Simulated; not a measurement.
# BaHI: the cost of one run

All numbers below are computed with an electronic-structure code (DFT PBE, plane waves, PAW, scalar-relativistic, no spin polarisation).

### Step 1. The structure to begin with

The cell holds 6 atoms (Ba2H2I2): a = 4.879 Å, b = 4.875 Å, c = 7.960 Å, α = 90.13°, β = 90.04°, γ = 89.86°.

As a file:

```xyz
6
Lattice="4.8789 0.0059 -0.0017 0.0059 4.8750 -0.0055 -0.0027 -0.0090 7.9603" Properties=species:S:1:pos:R:3 pbc="T T T"
Ba    4.8050    2.4547    1.4964
Ba    2.2879    4.8413    6.4212
H     0.0904    4.7759    7.8983
H     2.4713    2.6038   -0.0029
I     0.0070    2.3750    5.3762
I     2.4995    4.8701    2.5243
```

### Step 2. Dynamics

input.yaml

```yaml
crystal:
  lattice:
    - [4.878922, 0.00588, -0.001665]
    - [0.00588, 4.874976, -0.005506]
    - [-0.002713, -0.008971, 7.96027]
  atoms:
    - { symbol: Ba, position: [0.984356, 0.502681, 0.188533] }
    - { symbol: Ba, position: [0.468178, 0.994004, 0.80744] }
    - { symbol: H, position: [0.017894, 0.981476, 0.992894] }
    - { symbol: H, position: [0.505878, 0.533501, 0.000116] }
    - { symbol: I, position: [0.001229, 0.48842, 0.675717] }
    - { symbol: I, position: [0.511286, 0.998963, 0.317909] }
kpoints:
  mp_grid: { grid: [3, 3, 2] }
magnetization:
  spin_polarized: false
scf:
  occupations: { method: fermi_dirac, width: 0.1 }
hamiltonian:
  pseudopotentials: { kind: paw }
  xc: pbe
basis:
  ecutwfc: 420
md:
  timestep: 0.25
  n_steps: 20
  ensemble: npt_langevin
  temperature: 300.0
  initial_velocities: maxwell_boltzmann
  seed: 352962
  pressure: 10.0
```

The run is started by

```console
$ dft run input.yaml --threads 2 --pin off --max-ram 2560MiB --backend cpu --events-out ev --progress --plain --runs-dir out
```

**Question.** How long does this run take on 2 threads of Arm Neoverse V2, shared host, and how much memory does it need?

About 41 s, with a peak of 0.46 GiB.
